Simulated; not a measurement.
The structure comes from a relaxation in the same program, started in the rocksalt type, and has space group Fm-3m. Whether it is a known phase or the ground state wasn't checked.

An input for LuP: DFT, PBE, all-electron LAPW, scalar-relativistic.

Command: `dft run input.yaml --threads 1 --pin off --max-ram 2048MiB --backend cpu --events-out ev --progress --plain --runs-dir out` The run took 17 s on 1 thread of AMD EPYC 9R14 (Zen 4) (shared host).

```yaml
crystal:
  lattice:
    - [0.0, 2.7624720053, 2.7624720053]
    - [2.7624720053, 0.0, 2.7624720053]
    - [2.7624720053, 2.7624720053, 0.0]
  atoms:
    - { symbol: Lu, position: [0.0, 0.0, 0.0] }
    - { symbol: P, position: [0.5, 0.5, 0.5] }
kpoints:
  mp_grid: { grid: [12, 12, 12] }
  band_path:
    path:
      - [0.0, 0.0, 0.0]
      - [0.5, 0.0, 0.5]
      - [0.625, 0.25, 0.625]
      - [0.375, 0.375, 0.75]
      - [0.0, 0.0, 0.0]
      - [0.5, 0.5, 0.5]
      - [0.5, 0.25, 0.75]
      - [0.5, 0.0, 0.5]
    npoints: 14
scf:
  occupations: { method: fermi_dirac, width: 0.05 }
hamiltonian:
  xc: pbe
  pseudopotentials: { kind: all_electron, lapw: { basis_error: 0.00025 } }
output:
  forces: true
  stress: true
  eigenvalues: true
  populations: true
  dos: { projected: true, de: 0.2, e_range: [-14, 8] }
```

Set-up and iterations as logged by the program (the results part is left out, to be predicted):

```
Lu: projections on atomic orbitals take those of the free atom 1s2 2s2 2p6 3s2 3p6 3d10 4s2 4p6 4d10 4f14 5s2 5p6 5d1 6s2, of charge +0.00 (hamiltonian.pseudopotentials.projection_atoms)
P: projections on atomic orbitals take those of the free atom 1s2 2s2 2p6 3s2 3p3, of charge +0.00 (hamiltonian.pseudopotentials.projection_atoms)
LAPW: plane waves up to 8.061 Å⁻¹, error target 2.5e-4 eV per atom; small_component_spin mean_spin; P in spheres of 1.178 Å, 13 of its electrons in bands, Dirac shells []; Lu in spheres of 1.585 Å, 35 of its electrons in bands, Dirac shells []
Engine: dft
Pseudopotentials: kind: all_electron
Pseudopotential: Lu, LAPW, valence charge 35, Koelling and Harmon's equation, gaussian nucleus
Pseudopotential: P, LAPW, valence charge 13, Koelling and Harmon's equation, gaussian nucleus
Functional definition: PBE
  parameter kappa = 0.804
  parameter beta = 0.06672455060314922
  exchange = pbe_x(kappa = kappa, mu = beta*pi^2/3)
  correlation = pbe_c(beta = beta)
Crystal: 2 atoms, lattice volume = 42.162 Å³
Basis set: ecut = 247.56939574760563 eV, 339 PW (Γ), exchange–correlation at level 2
Bands: 29, of which v1, the nominal top of the filled ones, is band 24 counted from 1 (23 counted from 0)
Symmetry: 48 space group operations
Space group: Fm-3m (ITA 225), of the structure as read, at distance tolerance 3.5e-5 Å
k-points: 72 of 1728
Non-local potential: Lu, projectors of the file, none
Non-local potential: P, projectors of the file, none
Initial density: superposition of atomic densities (chi_scale 0.1, normalization cell, long waves kept (reshape's long-wave potential 0.00 eV rms))
Initial wavefunctions: plane waves of lowest kinetic energy (no species holds an atomic orbital)
Functional: x = pbe(κ = 0.804, μ = 0.2195149727645171), c = pbe(β = 0.06672455060314922)
iter 1 solved again at ethr=2.91e-3 eV; its pass at ethr=1.00e-1 eV (dr2=1.40e0 eV) is discarded
SCF iter   1: F=—  HF=-405555.669956 eV  |F-HF|=—  |Δ(HF+E_count)|=         —  Δρ=4.11e-2  dr2=1.40e0  ethr=2.91e-3  ⟨swp⟩=2.0  Hψ=13194  notcnv=0
iter 2 solved again at ethr=1.16e-4 eV; its pass at ethr=2.91e-3 eV (dr2=5.55e-2 eV) is discarded
SCF iter   2: F=—  HF=-405555.315271 eV  |F-HF|=—  |Δ(HF+E_count)|=   3.55e-1  Δρ=1.15e-2  dr2=5.55e-2  ethr=1.16e-4  ⟨swp⟩=2.0  Hψ=10714  notcnv=0
SCF iter   3: F=—  HF=-405555.196147 eV  |F-HF|=—  |Δ(HF+E_count)|=   1.19e-1  Δρ=6.37e-3  dr2=1.69e-2  ethr=1.16e-4  ⟨swp⟩=3.0  Hψ=6667  notcnv=0
SCF iter   4: F=—  HF=-405555.187654 eV  |F-HF|=—  |Δ(HF+E_count)|=         —  Δρ=3.60e-3  dr2=4.97e-3  ethr=3.52e-5  ⟨swp⟩=2.0  Hψ=6126  notcnv=0
the basis was enlarged: its passes take 868.0 KiB over the memory plan, 1 of 1 planned eigensolver slots
SCF iter   5: F=—  HF=-405555.189149 eV  |F-HF|=—  |Δ(HF+E_count)|=   1.50e-3  Δρ=5.98e-4  dr2=1.09e-4  ethr=1.03e-5  ⟨swp⟩=2.0  Hψ=6130  notcnv=0
SCF iter   6: F=—  HF=-405555.189232 eV  |F-HF|=—  |Δ(HF+E_count)|=   8.28e-5  Δρ=8.03e-5  dr2=1.69e-6  ethr=2.27e-7  ⟨swp⟩=2.2  Hψ=6146  notcnv=0
SCF iter   7: F=-405555.189234 eV  HF=-405555.189234 eV  |F-HF|=2.44e-8  |Δ(HF+E_count)|=   2.35e-6  Δρ=7.87e-6  dr2=1.51e-8  ethr=3.52e-9  ⟨swp⟩=3.0  Hψ=6355  notcnv=0
```

Problem. What pressure will this run report?

Solution. 0.00 GPa (positive in compression).

Problem. Is there a band gap?

Solution. none: bands cross the Fermi level, a metal.
